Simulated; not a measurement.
## Calculated with an electronic-structure code: CsYS2, settings compared

input.yaml:

```yaml
crystal:
  lattice:
    - [2.112978, 3.659784, 0.0]
    - [-2.112978, 3.659784, 0.0]
    - [0.0, -2.439856, 7.575691]
  atoms:
    - { symbol: "Y", position: [0.5, 0.5, 0.5] }
    - { symbol: S, position: [0.2334, 0.2334, 0.7002] }
    - { symbol: S, position: [0.7666, 0.7666, 0.2998] }
    - { symbol: Cs, position: [0.0, 0.0, 0.0] }
  symmetry: { tolerance: 0.0003 }
kpoints:
  mp_grid: { grid: [5, 5, 5], shift: [0, 0, 0] }
magnetization:
  spin_polarized: false
scf:
  occupations: { method: methfessel_paxton, width: 0.0174 }
hamiltonian:
  pseudopotentials: { kind: paw }
  xc: pbesol
basis:
  ecutwfc: 420
output:
  forces: true
  stress: true
  eigenvalues: true
  write_density: true
  write_potential: true
  elf: true
  volumetric_format: npy
```

Run with:

```bash
dft run input.yaml --threads 1 --pin off --max-ram 2560MiB --backend cpu --events-out ev --progress --plain --runs-dir out
```

Origin of the cell: a known structure type with other elements, at an estimated volume, so it need not be a known compound.

Output of this run (shortened):

```
Pseudopotentials: kind: paw
Pseudopotential: Y, paw, valence charge 11, recommended cutoff 420 eV (normal), Y.paw
Pseudopotential: S, paw, valence charge 6, recommended cutoff 420 eV (normal), S.paw
Pseudopotential: Cs, paw, valence charge 9, recommended cutoff 420 eV (normal), Cs.paw
Functional definition: PBEsol
  exchange = pbesol_x
  correlation = pbesol_c
Crystal: 4 atoms, lattice volume = 117.166 Å³
Basis set: ecut = 420 eV, 2275 PW (Γ), exchange–correlation on 60×60×108 points (8 copies of the dense FFT grid, shifted against one another)
Bands: 20, of which v1, the nominal top of the filled ones, is band 16 counted from 1 (15 counted from 0)
Symmetry: 12 space group operations
Space group: R-3m (ITA 166), of the structure as read, at distance tolerance 1.5e-3 Å
k-points: 19 of 125
[… 8 lines left out …]
Initial density: superposition of atomic densities (neutral atoms: chi_scale 0, normalization atom), corrected by the library's trained network
Functional: x = pbesol(κ = 0.804, μ = 0.123457), c = pbesol(β = 0.046)
SCF iter   1: F=—  HF=-11157.971527 eV  Δρ=4.16e-3  dr2=3.89e-2
SCF iter   2: F=—  HF=-11157.960355 eV  S|Δr|=    0.00e0  Δρ=1.42e-3  dr2=3.65e-3
SCF iter   3: F=—  HF=-11157.959812 eV  S|Δr|=    0.00e0  Δρ=5.46e-4  dr2=4.13e-4
SCF iter   4: F=—  HF=-11157.959857 eV  S|Δr|=    0.00e0  Δρ=9.61e-5  dr2=1.42e-5
SCF iter   5: F=—  HF=-11157.959861 eV  S|Δr|=    0.00e0  Δρ=2.99e-5  dr2=1.25e-6
SCF iter   6: F=-11157.959863 eV  HF=-11157.959863 eV  S|Δr|=    0.00e0  Δρ=5.69e-6  dr2=4.76e-8
SCF 1 converged in 6 iterations: F = -11157.959863 eV  dr2 = 4.76e-8
SCF converged after 6 iterations
Stability not checked: this state was not tested for a lower state beside it, because cold or Methfessel-Paxton smearing, or corrected tetrahedra, fill the levels in a way that the test cannot read (fill_not_monotonic; […]
Free energy (F): -11157.959863 eV
Harris-Foulkes:  -11157.959863 eV  (|F-HF|=1.07e-7)
Internal energy: -11157.959863 eV  (E = F + TS)
E sigma→0 (E₀):  -11157.959863 eV
Fermi energy:    6.872329 eV
--- Per-component energies (eV) ---
  E_band       = -169.477771
  E_kinetic    = 659.018333
  E_local      = -1166.931148  (includes V_loc(G=0)·N_el)
  E_nonlocal   = 138.838615
  E_hartree    = 393.192011
  E_xc         = -538.109476
  E_vxc        = -500.971326  (∫ρ·V_xc dr)
  E_paw        = -8924.950473  (= ΣΔE_a)
  E_vpaw       = -85.817945  (= ΣTr[D̂ρ^β])
  E_aug_tail   = 0.000004  (compensation charges beyond the density's cutoff)
  E_ewald      = -1719.434561
  E_core_change = 0.416831  (= ΣΔE_core)
  E_smearing   = -0.000000  (= −TS)
  Σ components = -11157.959863   (vs F -11157.959863, Δ=0.00e0)
--- Forces (eV/Å), atoms counted from 1 ---
  atom   1  Y     -0.000000     0.000000     0.000000
  atom   2  S     -0.000000    -0.000000    -1.114134
  atom   3  S      0.000000     0.000000     1.114134
  atom   4  Cs    -0.000000     0.000000     0.000000
  max |Σ_I F_I| component: 2.31e-18 eV/Å
--- Stress (GPa, compression-positive) ---
       -4.535976      -0.000000       0.000000
       -0.000000      -4.535976      -0.000000
        0.000000      -0.000000      -0.274365
  P = ⅓ Tr σ = -3.1154 GPa (-31.154 kbar)
```

The same input was run again with these changes:

1. `scf.n_extra_bands` default → 2
2. `kpoints.mp_grid.grid` [5, 5, 5] → [2, 2, 2]
3. `basis.ecutwfc` 420 → "22.0 Ry"; `crystal.symmetry` { tolerance: 0.0003 } → { detect: false }
4. `scf.mixing.algorithm` default → broyden; `scf.mixing.beta` default → 0.9; `hamiltonian.hubbard` default → { sites: [{ species: "Y", l: d, u_eff: 8.0 }], double_counting: fll }

| run | end | SCF iterations | P (GPa) | max force component (eV/Å) | moment (μB) | ΔE(σ→0) (meV/atom) |
| --- | --- | --- | --- | --- | --- | --- |
| base | converged | 6 | -3.12 | 1.114 | – | 0 |
| 1 | converged | 6 | -3.12 | 1.114 | – | 0.00 |
| 2 | converged | 7 | -2.32 | 1.196 | – | 91.20 |
| 3 | converged | 6 | -3.12 | 1.115 | – | 9.87 |
| 4 | converged | 8 | 1.63 | 0.451 | – | – |

Energies are compared only where functional, datasets, charge and starting cell are the same.

Not properties of the system: run 2 (too coarse or loose: `kpoints.mp_grid.grid` = [2, 2, 2]), run 3 (too coarse or loose: `basis.ecutwfc` = "22.0 Ry").

Run 3: the cutoff lies below the datasets' advice.

Time of the base run: 4 s on 1 thread of Arm Neoverse V2, on a shared host, peak memory 0.38 GiB, from the program's own first density.
